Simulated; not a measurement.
# Ge started on an In site in zincblende InP, 64 atoms, charge −1

All numbers come from an electronic-structure code (PAW, plane waves, no spin–orbit coupling) at the single k point (¼, ¼, ¼) without its symmetry partners. The atoms were relaxed with PBEsol in a fixed cell; other functionals are single points on those atoms unless said otherwise. The valence top and gap of the host come from its small cell on a dense mesh, with the band extrema sought between the mesh points, lined up by the mean potential, PBEsol gap 0.57 eV, HSE06 gap 1.44 eV. The charge correction uses an assumed dielectric constant of 12.5.

Relaxed structure:

```
In Ge P
1.0
    11.75602    0.00000    0.00000
     0.00000   11.75602    0.00000
     0.00000    0.00000   11.75602
In Ge P
31 1 32
Cartesian
  0.0068 0.0110 0.0072
  11.7350 11.7374 5.8713
  11.7342 5.8734 11.7370
  0.0081 5.8845 5.8843
  5.8698 11.7390 11.7348
  5.8809 0.0115 5.8834
  5.8808 5.8855 0.0092
  2.9544 2.9554 0.0239
  2.9756 2.9780 5.9347
  2.9388 8.8345 0.0160
  2.9316 8.8371 5.8712
  8.8311 2.9422 0.0169
  8.8370 2.9330 5.8703
  8.8117 8.8129 11.7400
  8.7656 8.7673 5.8658
  2.9518 0.0243 2.9557
  2.9372 0.0146 8.8336
  2.9747 5.9342 2.9780
  2.9279 5.8706 8.8408
  8.8291 0.0147 2.9413
  8.8109 11.7398 8.8141
  8.8332 5.8723 2.9332
  8.7656 5.8670 8.7682
  0.0239 2.9547 2.9531
  0.0132 2.9399 8.8297
  0.0138 8.8333 2.9382
  11.7392 8.8129 8.8097
  5.9327 2.9772 2.9751
  5.8729 2.9330 8.8339
  5.8699 8.8396 2.9300
  5.8641 8.7678 8.7652
  5.7823 5.7854 5.7857
  1.4787 1.4794 1.4780
  1.4630 1.4648 7.3401
  1.4647 7.3415 1.4647
  1.4783 7.3519 7.3521
  7.3401 1.4656 1.4645
  7.3523 1.4776 7.3519
  7.3515 7.3537 1.4775
  7.2217 7.2235 7.2237
  4.4224 4.4258 1.5037
  4.4566 4.4614 7.4054
  4.4046 10.3126 1.4749
  4.4011 10.3003 7.3516
  10.3075 4.4085 1.4770
  10.2967 4.4039 7.3515
  10.2805 10.2841 1.4594
  10.2515 10.2550 7.3314
  4.4228 1.5054 4.4240
  4.4062 1.4775 10.3070
  4.4590 7.4043 4.4587
  4.4004 7.3532 10.2983
  10.3085 1.4761 4.4050
  10.2800 1.4618 10.2821
  10.2975 7.3520 4.4019
  10.2530 7.3325 10.2530
  1.5020 4.4251 4.4250
  1.4709 4.4058 10.3111
  1.4732 10.3085 4.4062
  1.4568 10.2823 10.2827
  7.4003 4.4599 4.4604
  7.3498 4.4039 10.3001
  7.3488 10.2991 4.4040
  7.3294 10.2530 10.2533
```

Chemical potentials μ are those of reference phases of the elements at zero temperature by the same functional (the usual solids, diamond for C, grey Sn, and the molecules H2, N2, O2, F2, Cl2, Br2 and S8).

```tsv
functional	E(defect) − E(host) − Σ nμ + q·E_VBM (eV)	monopole (eV)	alignment (eV)	formation energy at E_F = VBM (eV)	moment (μB)	wall time, shared host
PBEsol	2.24	0.14	-0.01	2.37	0 (no spin)	6.7 s on NVIDIA GB300 (relaxation)
HSE06	3.33	0.14	0.00	3.47	0 (no spin)	47 s on NVIDIA GB300
```

Task: How does the monopole term follow by hand for this cubic cell?

Result: q²·α·e²/(4πε₀)/(2εL) with the Madelung constant α = 2.837 and e²/4πε₀ = 14.40 eV·Å: 1 × 2.837 × 14.40 / (2 × 12.5 × 11.756) = 0.14 eV.

HSE06 one-electron levels near the gap (the ten most localised at most), from the host's valence top, not corrected for the charge's images:

| level (eV) | spin | filling | atoms sharing it | element of the atom with most weight |
| --- | --- | --- | --- | --- |
| -0.29 | both | 2.00 | 47.3 | spread |
| -0.29 | both | 2.00 | 47.3 | spread |
| 1.51 | both | 2.00 | 15.2 | Ge |

The charge may sit partly in a band of the host, at the cell's one k point and not at the band edge; then the formation energy is too high and the charge correction doesn't apply as it stands.

All elements are taken at their own reference at once; growth conditions shift these energies, within the limits that competing phases set.

One k point and a cell of this size can leave errors of several tenths of an eV in such numbers.

Ge on the In site brings one valence electron more than In, so the negative cell holds two electrons beyond the closed-shell donor ion. They fill a level at 1.51 eV, against a host gap of 1.44 eV. Its largest weight is on Ge, but it is shared by 15.2 atoms, which suggests Ge 4s–P antibonding character mixed with conduction states rather than a compact lone pair. The relaxed coordinates fit this picture: Ge keeps four nearly equal bonds to P, slightly shorter than the host's In–P bonds but longer than ordinary Ge–P single bonds, as filling an antibonding state would make them. The formation energy rises from 2.37 eV in PBEsol to 3.47 eV in HSE06, probably in large part because the added electrons sit further above the valence top when the gap widens. None of this contradicts the known shallow-donor behaviour of Ge in InP, nor does it establish a deep acceptor state; a broken-bond, DX-like geometry could still lie lower for this charge.
